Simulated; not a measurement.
input.yaml

```yaml
crystal:
  lattice:
    - [-1.8715703614, 2.2827551323, 1.6705427163]
    - [2.2827551323, -1.8715703614, 1.6705427163]
    - [3.6920742269, 3.6920742269, -0.9174570553]
  atoms:
    - { symbol: "Y", position: [0.041651845, 0.958348155, 1.0] }
    - { symbol: "Y", position: [0.708348155, 0.291651845, 0.5] }
hamiltonian:
  xc: lda
  pseudopotentials:
    kind: paw
    paw:
      "Y": "pseudopotentials/Y.paw"
basis:
  ecutwfc: 420
  fft_grid_basis: typed
kpoints:
  mp_grid: { grid: [12, 12, 7], shift: [0, 0, 0] }
magnetization:
  spin_polarized: false
scf:
  occupations: { method: fermi_dirac, width: 0.1 }
  lower_state_search: "off"
output:
  stress: true
```

and its output:

```
Warning: the record states the generating functional pbe (its physics header spells it `PBE`), which answers neither for hamiltonian.xc's functional nor for the lda family's — results may be inconsistent (PPs are generated against a specific XC)
Engine: dft, x86_64-unknown-linux-gnu
Pseudopotentials: kind: paw
Pseudopotential: Y, paw, valence charge 11, recommended cutoff 420 eV (normal) 
Functional definition: SPW92
  exchange = slater_x
  correlation = pw_c
Crystal: 2 atoms, lattice volume = 52.813 Å³
Basis set: ecut = 420 eV, 1085 PW (Γ)
Bands: 15, of which v1, the nominal top of the filled ones, is band 11 counted from 1 (10 counted from 0)
Symmetry: 4 space group operations
Space group: C2/c (ITA 15), of the structure as read, at distance tolerance 3.8e-5 Å
k-points: 277 of 1008
Non-local potential: Y, projectors of the file, l = 0: 3, l = 1: 2, l = 2: 2, l = 3: 1
PAW form: soft (Blöchl's): semilocal exchange-correlation on the pseudo side does not see the compensation charge
PAW frozen core: Y, regenerated for the run's functional, and the local potential with it (the file was generated under x = pbe(κ = 0.804, μ = 0.2195149727645171), c = pbe(β = 0.06672455060314922))
PAW one-centre angular grid: Y, 590 points (default); XC on 64 Gauss nodes
Initial density: superposition of atomic densities (neutral atoms: chi_scale 0, normalization atom), corrected by the library's trained network
Initial wavefunctions: pseudopotential atomic-orbital guess
Functional: x = slater, c = lda
SCF iter   1: F=—  HF=-7491.031485 eV  |F-HF|=—  |Δ(HF+E_count)|=         —  Δρ=5.77e-3  dr2=6.03e-3  ethr=1.77e-3  ⟨swp⟩=4.6  Hψ=18386  notcnv=0
SCF iter   2: F=—  HF=-7491.030545 eV  |F-HF|=—  |Δ(HF+E_count)|=   9.40e-4  Δρ=3.17e-3  dr2=2.08e-3  ethr=2.74e-5  ⟨swp⟩=2.1  Hψ=7429  notcnv=0
SCF iter   3: F=—  HF=-7491.030203 eV  |F-HF|=—  |Δ(HF+E_count)|=   3.42e-4  Δρ=5.62e-4  dr2=1.43e-4  ethr=9.43e-6  ⟨swp⟩=2.5  Hψ=7008  notcnv=0
SCF iter   4: F=—  HF=-7491.030143 eV  |F-HF|=—  |Δ(HF+E_count)|=   5.94e-5  Δρ=1.72e-4  dr2=1.21e-5  ethr=6.49e-7  ⟨swp⟩=2.6  Hψ=7360  notcnv=0
SCF iter   5: F=—  HF=-7491.030140 eV  |F-HF|=—  |Δ(HF+E_count)|=   3.24e-6  Δρ=2.10e-5  dr2=1.99e-7  ethr=5.51e-8  ⟨swp⟩=2.0  Hψ=6981  notcnv=0
SCF iter   6: F=-7491.030140 eV  HF=-7491.030140 eV  |F-HF|=7.06e-9  |Δ(HF+E_count)|=   7.58e-8  Δρ=4.43e-6  dr2=8.54e-9  ethr=4.55e-10  ⟨swp⟩=4.0  Hψ=12415  notcnv=0
SCF 1 converged in 6 iterations: F = -7491.030140 eV  dr2 = 8.54e-9
SCF converged after 6 iterations
Free energy (F): -7491.030140 eV
Harris-Foulkes:  -7491.030140 eV  (|F-HF|=7.06e-9)
Internal energy: -7490.925066 eV  (E = F + TS)
E sigma→0 (E₀):  -7490.977603 eV
Entropy (-TS):   -0.105074 eV (-52.537 meV/atom)
Fermi energy:    11.783895 eV
--- Per-component energies (eV) ---
  E_band       = -181.378830
  E_kinetic    = 618.423756
  E_local      = -1075.119128  (includes V_loc(G=0)·N_el)
  E_nonlocal   = 109.769725
  E_hartree    = 339.913200
  E_xc         = -345.818455
  E_vxc        = -400.238719  (∫ρ·V_xc dr)
  E_paw        = -5449.337815  (= ΣΔE_a)
  E_vpaw       = -114.037927  (= ΣTr[D̂ρ^β])
  E_aug_tail   = 0.000003  (compensation charges beyond the density's cutoff)
  E_ewald      = -1689.415525
  E_core_change = 0.659172  (= ΣΔE_core)
  E_smearing   = -0.105074  (= −TS)
  E_closure    = 0.000000  (closes the sum)
  Σ components = -7491.030140   (vs F -7491.030140, Δ=0.00e0)
--- Stress (GPa, compression-positive) ---
        6.962302       0.340696      -0.052498
        0.340696       6.962302      -0.052498
       -0.052498      -0.052498       6.640154
  P = ⅓ Tr σ = 6.8549 GPa (68.549 kbar)
```

Time and hardware: the run behind this (2 atoms in its input) took 3 s on 2 threads (processor not recorded). The program was a development build.
